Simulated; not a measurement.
# CuO (F-43m): a series of runs

Aim: see how the results for CuO move with the level of theory and the settings. Levels: r2SCAN+D3(BJ), PBE. Tasks: relaxation of cell and atoms, single point.

Everything below comes from runs of the program. Logs are shortened: lines on timing, memory, paths and dates and some standing lists are left out, and cuts for length are marked.

### Step 1. Starting point

It takes space group F-43m (No. 216, cubic). Conventional cell: a = 4.655 Å, b = 4.655 Å, c = 4.655 Å, α = 90.00°, β = 90.00°, γ = 90.00°. Cu (site symmetry -43m) has 4 O at 2.02 Å as nearest neighbours. O (site symmetry -43m) has 4 Cu at 2.02 Å as nearest neighbours.

Measurements of this composition are mostly on another form, of space group No. 15.

### Step 2. Relaxation of cell and atoms, r2SCAN+D3(BJ)

input.yaml

```yaml
crystal:
  lattice:
    - [0.0, 2.32725273, 2.32725273]
    - [2.32725273, 0.0, 2.32725273]
    - [2.32725273, 2.32725273, 0.0]
  atoms:
    - { symbol: Cu, position: [0.0, 0.0, 0.0] }
    - { symbol: O, position: [0.25, 0.25, 0.25] }
hamiltonian:
  xc: r2scan
  pseudopotentials: { kind: paw }
  dispersion: d3bj
kpoints:
  mp_grid: { grid: [10, 10, 10] }
scf:
  occupations: { method: fermi_dirac, width: 0.05 }
output:
  forces: true
  stress: true
  eigenvalues: true
relax:
  f_tol: 0.01
  max_steps: 40
  cell: { stress_tol: 0.05 }
```

Potentials or basis: built-in PAW.

Launch:

```console
dft run input.yaml --threads 2 --pin off --max-ram 5632MiB --backend cpu --events-out ev --progress --plain --runs-dir out
```

Log:

```text
Warning: the engine holds no damping parameters fitted to this dispersion correction and functional, so the run takes those fitted to r2scan beside the three-body term, which d3bj leaves out (hamiltonian.dispersion, under Limitations)
Warning: RAYON_NUM_THREADS=2 ignored (pool sized by the plan → 2); use --threads N
Engine: dft, aarch64-unknown-linux-gnu
Pseudopotentials: kind: paw
Pseudopotential: Cu, paw, valence charge 19, recommended cutoff 500 eV (meta_gga), Cu.paw
Pseudopotential: O, paw, valence charge 6, recommended cutoff 500 eV (meta_gga), O.paw
Functional definition: r2SCAN
  parameter k0 = 0.174
  parameter k1 = 0.065
  parameter a1 = 4.9479
  exchange = r2scan_x(k0 = k0, k1 = k1, a1 = a1)
  correlation = r2scan_c
Crystal: 2 atoms, lattice volume = 25.209 Å³
Basis set: ecut = 500 eV, 645 PW (Γ), exchange–correlation on 100×100×100 points (64 copies of the dense FFT grid, shifted against one another)
Bands: 17, of which v1, the nominal top of the filled ones, is band 13 counted from 1 (12 counted from 0)
Symmetry: 24 space group operations
Space group: F-43m (ITA 216), of the structure as read, at distance tolerance 2.9e-5 Å
k-points: 47 of 1000 (time reversal used)
Non-local potential: Cu, projectors of the file, l = 0: 3, l = 1: 2, l = 2: 3, l = 3: 1
Non-local potential: O, projectors of the file, l = 0: 2, l = 1: 2, l = 2: 1
PAW form: soft (Blöchl's): semilocal exchange-correlation on the pseudo side does not see the compensation charge
PAW frozen core: Cu, regenerated for the run's functional (the file was generated under x = pbe(κ = 0.804, μ = 0.2195149727645171), c = pbe(β = 0.06672455060314922))
PAW frozen core: O, regenerated for the run's functional (the file was generated under x = pbe(κ = 0.804, μ = 0.2195149727645171), c = pbe(β = 0.06672455060314922))
PAW one-centre angular grid: Cu, 590 points (default); XC on 160 Gauss nodes
PAW one-centre angular grid: O, 302 points (default); XC on 160 Gauss nodes
Initial density: superposition of atomic densities (neutral atoms: chi_scale 0, normalization atom), corrected by the library's trained network
Initial wavefunctions: pseudopotential atomic-orbital guess
Functional: x = r2scan, c = r2scan; τ floored in thin density (d = 2e-4 eV/Å³)
SCF iter   1: F=—  HF=-7198.335300 eV  |F-HF|=—  |Δ(HF+E_count)|=         —  Δρ=2.02e-2  dr2=5.53e-2  dr2_τ=3.18e-2  ethr=1.77e-3  ⟨swp⟩=5.9  Hψ=3580  notcnv=0
preconditioner: auto → LDOS  [metal: Δε(μ)=0.023 eV  Ē_g=14.181 eV  σ=0.050 eV  W_gap=0.11  n_scr=14 (ndim 8)  ℏωp=30.5 eV  f_vac=0.114  D(μ)=2.93/eV (n_scr^D=50)  β→1.0]
SCF iter   2: F=—  HF=-7198.345079 eV  |F-HF|=—  |Δ(HF+E_count)|=   9.78e-3  Δρ=1.35e-2  dr2=2.29e-2  dr2_τ=1.55e-3  ethr=2.21e-4  ⟨swp⟩=2.1  Hψ=1953  notcnv=0
SCF iter   3: F=—  HF=-7198.337439 eV  |F-HF|=—  |Δ(HF+E_count)|=   7.64e-3  Δρ=8.77e-3  dr2=1.27e-2  dr2_τ=1.17e-4  ethr=9.16e-5  ⟨swp⟩=2.0  Hψ=1598  notcnv=0
SCF iter   4: F=—  HF=-7198.336525 eV  |F-HF|=—  |Δ(HF+E_count)|=   9.14e-4  Δρ=7.00e-3  dr2=8.57e-3  dr2_τ=7.18e-5  ethr=5.06e-5  ⟨swp⟩=1.0  Hψ=903  notcnv=0
SCF iter   5: F=—  HF=-7198.334803 eV  |F-HF|=—  |Δ(HF+E_count)|=   1.72e-3  Δρ=1.75e-3  dr2=4.98e-4  dr2_τ=1.20e-5  ethr=3.43e-5  ⟨swp⟩=2.1  Hψ=1128  notcnv=0
SCF iter   6: F=—  HF=-7198.334783 eV  |F-HF|=—  |Δ(HF+E_count)|=   2.00e-5  Δρ=5.77e-4  dr2=5.83e-5  dr2_τ=1.95e-6  ethr=1.99e-6  ⟨swp⟩=1.0  Hψ=991  notcnv=0
SCF iter   7: F=—  HF=-7198.334794 eV  |F-HF|=—  |Δ(HF+E_count)|=   1.15e-5  Δρ=3.32e-5  dr2=1.40e-7  dr2_τ=5.99e-8  ethr=2.33e-7  ⟨swp⟩=2.3  Hψ=1195  notcnv=0
SCF iter   8: F=-7198.334795 eV  HF=-7198.334795 eV  |F-HF|=4.15e-9  |Δ(HF+E_count)|=   3.96e-7  Δρ=8.21e-6  dr2=1.11e-8  dr2_τ=8.67e-10  ethr=4.00e-10  ⟨swp⟩=5.0  Hψ=3374  notcnv=0
SCF 1 converged in 8 iterations: F = -7198.334795 eV  dr2 = 1.11e-8
relax step   1: F+E_penalty+E_count = -7198.33479450 eV  Δ(F+E_penalty+E_count) = +0.000e0 eV  max|allowed force component| = 1.966e-17 eV/Å  Δτ_max = 0.0000 Å  P = -16.283 GPa  Ω = 25.209 Å³  (8 SCF iters, dr2 threshold 1.00e-7 eV, accepted)
Crystal: 2 atoms, lattice volume = 23.536 Å³
Basis set: ecut = 500 eV, 609 PW (Γ), exchange–correlation on 100×100×100 points (64 copies of the dense FFT grid, shifted against one another)
Initial density: handed on by an earlier stage of this run
Initial wavefunctions: those handed on with the density
iter 1 solved again at ethr=4.38e-5 eV; its pass at ethr=3.10e-3 eV (dr2=1.09e-2 eV) is discarded
[... 42 lines left out ...]
SCF iter   2: F=—  HF=-7198.522931 eV  |F-HF|=—  |Δ(HF+E_count)|=   1.17e-4  Δρ=3.59e-4  dr2=2.79e-5  dr2_τ=8.03e-7  ethr=9.02e-8  ⟨swp⟩=2.0  Hψ=1257  notcnv=0
SCF iter   3: F=—  HF=-7198.522929 eV  |F-HF|=—  |Δ(HF+E_count)|=   2.24e-6  Δρ=3.31e-4  dr2=1.93e-5  dr2_τ=2.39e-7  ethr=9.02e-8  ⟨swp⟩=2.2  Hψ=1188  notcnv=0
SCF iter   4: F=—  HF=-7198.522926 eV  |F-HF|=—  |Δ(HF+E_count)|=   3.20e-6  Δρ=1.51e-4  dr2=4.21e-6  dr2_τ=1.55e-7  ethr=7.72e-8  ⟨swp⟩=1.0  Hψ=799  notcnv=0
SCF iter   5: F=—  HF=-7198.522925 eV  |F-HF|=—  |Δ(HF+E_count)|=   2.13e-7  Δρ=1.26e-4  dr2=1.87e-6  dr2_τ=1.02e-8  ethr=1.68e-8  ⟨swp⟩=2.0  Hψ=1103  notcnv=0
SCF iter   6: F=-7198.522925 eV  HF=-7198.522925 eV  |F-HF|=3.99e-8  |Δ(HF+E_count)|=   4.23e-7  Δρ=2.04e-5  dr2=5.61e-8  dr2_τ=2.94e-9  ethr=8.00e-10  ⟨swp⟩=3.0  Hψ=2796  notcnv=0
SCF 5 converged in 6 iterations: F = -7198.522925 eV  dr2 = 5.61e-8
relax step   5: F+E_penalty+E_count = -7198.52292497 eV  Δ(F+E_penalty+E_count) = -1.200e-4 eV  max|allowed force component| = 7.662e-17 eV/Å  Δτ_max = 0.0000 Å  P = -0.005 GPa  Ω = 21.993 Å³  energy of the carried Pulay correction = +2.524e-3 eV  (6 SCF iters, dr2 threshold 2.00e-7 eV, accepted)
Basis set: ecut = 500 eV, 537 PW (Γ), exchange–correlation on 96×96×96 points (64 copies of the dense FFT grid, shifted against one another)
Initial wavefunctions: pseudopotential atomic-orbital guess (no wavefunctions were taken with the density)
iter 1 solved again at ethr=3.76e-8 eV; its pass at ethr=3.10e-3 eV (dr2=9.40e-6 eV) is discarded
SCF iter   1: F=—  HF=-7198.520605 eV  |F-HF|=—  |Δ(HF+E_count)|=         —  Δρ=4.53e-4  dr2=6.30e-6  dr2_τ=1.65e-5  ethr=3.76e-8  ⟨swp⟩=3.0  Hψ=5825  notcnv=0
preconditioner: auto → LDOS  [metal: Δε(μ)=0.027 eV  Ē_g=15.155 eV  σ=0.050 eV  W_gap=0.14  n_scr=8 (ndim 8)  ℏωp=32.6 eV  f_vac=0.076  D(μ)=2.58/eV (n_scr^D=26)  β→1.0]
SCF iter   2: F=—  HF=-7198.520628 eV  |F-HF|=—  |Δ(HF+E_count)|=   2.36e-5  Δρ=5.04e-4  dr2=3.75e-5  dr2_τ=6.39e-7  ethr=2.52e-8  ⟨swp⟩=2.0  Hψ=1398  notcnv=0  recentre
SCF iter   3: F=—  HF=-7198.520629 eV  |F-HF|=—  |Δ(HF+E_count)|=   1.49e-7  Δρ=2.32e-4  dr2=9.85e-6  dr2_τ=2.04e-7  ethr=2.52e-8  ⟨swp⟩=2.0  Hψ=1345  notcnv=0
SCF iter   4: F=—  HF=-7198.520631 eV  |F-HF|=—  |Δ(HF+E_count)|=   2.09e-6  Δρ=3.30e-4  dr2=1.51e-5  dr2_τ=1.36e-7  ethr=2.52e-8  ⟨swp⟩=2.4  Hψ=1240  notcnv=0
SCF iter   5: F=—  HF=-7198.520627 eV  |F-HF|=—  |Δ(HF+E_count)|=   4.15e-6  Δρ=5.76e-5  dr2=5.17e-7  dr2_τ=1.73e-8  ethr=2.52e-8  ⟨swp⟩=2.6  Hψ=1278  notcnv=0
SCF iter   6: F=—  HF=-7198.520616 eV  |F-HF|=—  |Δ(HF+E_count)|=   1.08e-5  Δρ=4.60e-6  dr2=1.66e-9  dr2_τ=4.24e-10  ethr=2.07e-9  ⟨swp⟩=2.2  Hψ=1013  notcnv=0
SCF iter   7: F=-7198.520616 eV  HF=-7198.520616 eV  |F-HF|=1.91e-11  |Δ(HF+E_count)|=   2.89e-9  Δρ=2.97e-7  dr2=9.18e-12  dr2_τ=3.08e-12  ethr=1.00e-12  ⟨swp⟩=4.0  Hψ=3943  notcnv=0
SCF 6 converged in 7 iterations: F = -7198.520616 eV  dr2 = 9.18e-12
relax step   6: F+E_penalty+E_count = -7198.52061570 eV  Δ(F+E_penalty+E_count) = +2.309e-3 eV  max|allowed force component| = 6.390e-17 eV/Å  Δτ_max = 0.0000 Å  P = -0.018 GPa  Ω = 21.993 Å³  stress off target by 1.78e-2 GPa  SCF on the basis re-selected at this cell (its energy is not comparable with the rows above)  (7 SCF iters)
basis re-selected at this cell: Δ(F+E_penalty+E_count) = +2.309e-3 eV, ΔP = -0.013 GPa vs the last step (what re-selecting the basis moved, of the pressure what is left beyond the Pulay correction that the steps carried, after the strain that the cell walked since its last selection, with what the two solves' SCF thresholds leave and, on support functions, any second-order correction that the steps lacked; it is no measure of the basis error at this ecutwfc). The dense FFT grid was sized anew with the basis: this SCF ran on 24×24×24 points, the steps before it on 25×25×25, so part of this shift can come from that change (see relax.cell in the input reference). This SCF's stress stands 1.78e-2 GPa from its target on what of the cell is left free (relax.cell.stress_tol is 5.00e-2 GPa) and its largest allowed force component is 6.39e-17 eV/Å (relax.f_tol is 1.00e-2 eV/Å): within both
SCF converged after 7 iterations
Free energy (F): -7198.520616 eV
Harris-Foulkes:  -7198.520616 eV  (|F-HF|=1.91e-11)
Internal energy: -7198.499939 eV  (E = F + TS)
E sigma→0 (E₀):  -7198.510278 eV
Entropy (-TS):   -0.020676 eV (-10.338 meV/atom)
Fermi energy:    10.345715 eV
--- Per-component energies (eV) ---
  E_band       = -490.948435
  E_kinetic    = 471.119175
  E_local      = -5088.369871  (includes V_loc(G=0)·N_el)
  E_nonlocal   = 444.691186
  E_hartree    = 2208.988883
  E_xc         = -155.421752
  E_vxc        = -227.242259  (∫ρ·V_xc dr)
  E_paw        = -1836.324322  (= ΣΔE_a)
  E_vpaw       = -524.323272  (= ΣTr[D̂ρ^β])
  E_aug_tail   = 0.001277  (compensation charges beyond the density's cutoff)
  E_vtau       = 15.197661  (kinetic-family band-sum trace: ∫τ·v_τ [+ j·A + Jᵃ·Aᵃ] dr)
  E_ewald      = -3242.605346
  E_disp       = -0.246119  (pairwise vdW)
  E_core_change = -0.333049  (= ΣΔE_core)
  E_smearing   = -0.020676  (= −TS)
  E_closure    = 0.000000  (closes the sum)
  Σ components = -7198.520616   (vs F -7198.520616, Δ=0.00e0)
--- Forces (eV/Å), atoms counted from 1 ---
  atom   1  Cu    -0.00000000    -0.00000000     0.00000000
  atom   2  O      0.00000000    -0.00000000     0.00000000
  max |Σ_I F_I| component: 8.50e-17 eV/Å
--- Stress (GPa, compression-positive) ---
       -0.017817      -0.000000      -0.000000
       -0.000000      -0.017817      -0.000000
       -0.000000       0.000000      -0.017817
  P = ⅓ Tr σ = -0.0178 GPa (-0.178 kbar)
--- Band table (eV; the first three rows and the last of 47) ---
  k-point 0: bands = ["-105.7002", "-61.5242", "-61.5242", "-61.5242", "-10.0878", "4.9188", "4.9188", "4.9188", "8.0873", "8.0873", "11.2231", "11.2231", "11.2231", "11.7013", "25.7456", "25.7456", "25.7456"]
  k-point 1: bands = ["-105.7001", "-61.5251", "-61.5244", "-61.5244", "-10.0243", "4.7559", "4.9519", "4.9519", "8.0774", "8.0774", "10.7422", "11.1519", "11.1519", "12.3807", "24.7708", "25.8452", "25.8452"]
  k-point 2: bands = ["-105.7000", "-61.5273", "-61.5247", "-61.5247", "-9.8548", "4.3959", "5.0349", "5.0349", "8.0693", "8.0693", "10.0412", "10.9551", "10.9551", "13.5810", "22.9169", "25.9348", "25.9348"]
  k-point 46: bands = ["-105.6995", "-61.5315", "-61.5294", "-61.5278", "-9.1716", "4.2257", "5.0280", "5.6802", "7.9186", "8.1025", "8.4826", "8.8335", "9.6380", "18.2758", "21.4018", "22.1668", "23.5313"]
--- Relaxed structure (5 steps of the walk, 5 accepted, 1 SCFs on fresh bases) ---
  F+E_penalty+E_count = -7198.52061570 eV   max|allowed force component| = 6.390e-17 eV/Å   (the final SCF, on the basis selected at the relaxed cell)
  cell:  # Å, volume = 21.9931 Å³
    - [-1.8030147312051568e-33, 2.223747764697308, 2.223747764697308]
    - [2.223747764697308, -2.2103810619550308e-33, 2.223747764697308]
    - [2.223747764697308, 2.223747764697308, -1.3250601681388578e-33]
  atoms:
    - { symbol: Cu, position: [8.480285030068761e-35, -2.2089687816570466e-35, -1.0204358225508409e-34] }
    - { symbol: O, position: [0.25, 0.25, 0.25] }
```

It took 14 s on 2 threads of Arm Neoverse V1, shared host; peak memory 0.33 GiB.

What came out:

| Property | Result |
| --- | --- |
| Free energy | -7198.5206 eV |
| Relaxed volume | 11.00 Å³/atom |
| Relaxed cell | a = 3.145 Å, b = 3.145 Å, c = 3.145 Å, α = 60.00°, β = 60.00°, γ = 60.00° |
| Space group after relaxing (to 0.05 Å) | F-43m (No. 216) |
| Energy gained by relaxing | 92.9 meV/atom |
| Ionic steps | 6 |
| Pressure after relaxing | 0.0 GPa |
| Band gap on the k mesh | none (metal or under the smearing width) |

Step by step:
```tsv
step	energy change (eV)	largest force (eV/Å)	volume (Å³)
1	0.0000	0.0000	25.21
2	-0.1383	0.0000	23.54
3	-0.1838	0.0000	21.55
4	-0.1880	0.0000	22.05
5	-0.1881	0.0000	21.99
6	-0.1858	0.0000	21.99
```

Final structure:
```
Cu O
1.0
     0.00000    2.22375    2.22375
     2.22375    0.00000    2.22375
     2.22375    2.22375    0.00000
Cu O
1 1
Cartesian
  0.0000 0.0000 0.0000
  1.1119 1.1119 1.1119
```

Caveat: the plane-wave basis is chosen anew once the cell has moved, so the energies of steps on either side of that aren't comparable; an odd number of electrons without spin polarisation forces a metal; a magnetic or distorted state may lie lower; the run has no spin polarisation; semilocal functionals often make such compounds metallic where correlation or magnetic order opens a gap, which also shifts bond lengths; pairwise dispersion overbinds metals, which lowers pressure and volume; the PAW data sets come from PBE, with cores solved anew for the run's functional, which leaves a small shift of forces and pressure; the dispersion damping was fitted for another functional or another form of the correction.

### Step 3. Single point, PBE

Edit input.yaml of step 2 so:

```diff
@@ -9,5 +9,4 @@
 hamiltonian:
-  xc: r2scan
+  xc: pbe
   pseudopotentials: { kind: paw }
-  dispersion: d3bj
 kpoints:
@@ -16,2 +15,4 @@
   occupations: { method: fermi_dirac, width: 0.05 }
+basis:
+  ecutwfc: "250 eV"
 output:
@@ -20,5 +21 @@
   eigenvalues: true
-relax:
-  f_tol: 0.01
-  max_steps: 40
-  cell: { stress_tol: 0.05 }
```

Potentials or basis: built-in PAW.

Launch:

```console
dft run input.yaml --threads 2 --pin off --max-ram 5632MiB --backend cpu --events-out ev --progress --plain --runs-dir out
```

Run time: 0.87 s. Hardware: 2 threads of Arm Neoverse V1, shared host; peak memory 0.25 GiB.

Results (log left out):

| Item | Value |
| --- | --- |
| Free energy | -7186.7166 eV |
| Pressure | -17.6 GPa |
| Band gap on the k mesh | none (metal or under the smearing width) |

Levels at points of the mesh, in eV from the Fermi level:
```csv
k point,band 9,band 10,band 11,band 12,band 13,band 14,band 15,band 16,band 17
"(0.00, 0.00, 0.00)",-2.00,-2.00,0.50,0.50,0.50,1.13,14.26,14.26,14.26
"(0.00, 0.00, -0.50)",-1.84,-1.84,-1.76,0.02,0.02,6.14,7.89,13.94,13.94
"(0.00, -0.50, -0.50)",-2.09,-1.66,-1.27,-1.07,-1.07,6.04,9.62,11.69,14.62
```

Caveat: so large a pressure means that the cell lies far from this level's equilibrium, or that cutoff or potentials fall short; the pressure holds a Pulay correction of +143.6 GPa for the finite cutoff; an odd number of electrons without spin polarisation forces a metal; a magnetic or distorted state may lie lower; the run has no spin polarisation; semilocal functionals often make such compounds metallic where correlation or magnetic order opens a gap, which also shifts bond lengths; the cutoff lies under the one recommended for these potentials. With open d or f shells a metallic result of PBE can be an artefact of self-interaction; +U or a hybrid may open a gap.
